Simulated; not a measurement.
Y started on a K site and K started on a Ta site, 3.45 Å apart on the ideal sites in cubic perovskite KTaO3, 40 atoms, charge 0

All numbers come from an electronic-structure code (PAW, plane waves, no spin–orbit coupling) at the single k point (¼, ¼, ¼) without its symmetry partners. The atoms were relaxed with PBEsol in a fixed cell; other functionals are single points on those atoms unless said otherwise. The valence top and gap of the host come from its small cell on a dense mesh, with the band extrema sought between the mesh points, lined up by the mean potential, PBEsol gap 2.13 eV, r²SCAN gap 2.63 eV.

Cell: a = 7.971 Å, b = 7.971 Å, c = 7.971 Å, α = 90.00°, β = 90.00°, γ = 90.00°.

Nearest atoms after relaxation, from the placed atom (for vacancies from the middle of the vacant sites): O at 2.15 Å, O at 2.18 Å, O at 2.33 Å, O at 2.42 Å, O at 2.43 Å, O at 2.54 Å, O at 2.56 Å, O at 2.67 Å.

Chemical potentials μ are those of reference phases of the elements at zero temperature by the same functional (the usual solids, diamond for C, grey Sn, and the molecules H2, N2, O2, F2, Cl2, Br2 and S8).

```
functional  E(defect) − E(host) − Σ nμ + q·E_VBM (eV)  monopole (eV)  alignment (eV)  formation energy at E_F = VBM (eV)  moment (μB)                            wall time, shared host
    PBEsol                                       8.14           0.00            0.00                                8.14          2.0  2.6 min on 7 threads of Neoverse-V2 (relaxation)
    r²SCAN                                       8.68           0.00            0.00                                8.68          2.0                  37 s on 7 threads of Neoverse-V2
```

r²SCAN one-electron levels near the gap (the ten most localised at most), from the host's valence top:

| level (eV) | spin | filling | atoms sharing it | element of the atom with most weight |
| --- | --- | --- | --- | --- |
| -0.14 | up | 1.00 | 8.7 | O |
| -0.08 | down | 1.00 | 10.1 | O |
| -0.07 | up | 1.00 | 6.3 | O |
| 0.01 | down | 1.00 | 7.4 | O |
| 0.10 | up | 1.00 | 7.0 | O |
| 0.14 | down | 1.00 | 7.8 | O |
| 0.27 | up | 1.00 | 3.5 | O |
| 0.30 | down | 1.00 | 3.8 | O |
| 1.15 | down | 0.00 | 3.5 | O |
| 1.37 | down | 0.00 | 3.4 | O |

PBEsol tends to spread a hole over several anions where a hybrid would trap it on one, and single points on PBEsol atoms lack that distortion.

All elements are taken at their own reference at once; growth conditions shift these energies, within the limits that competing phases set.

The ideal cubic host may itself distort, and that gain is in these energies.

One k point and a cell of this size can leave errors of several tenths of an eV in such numbers.
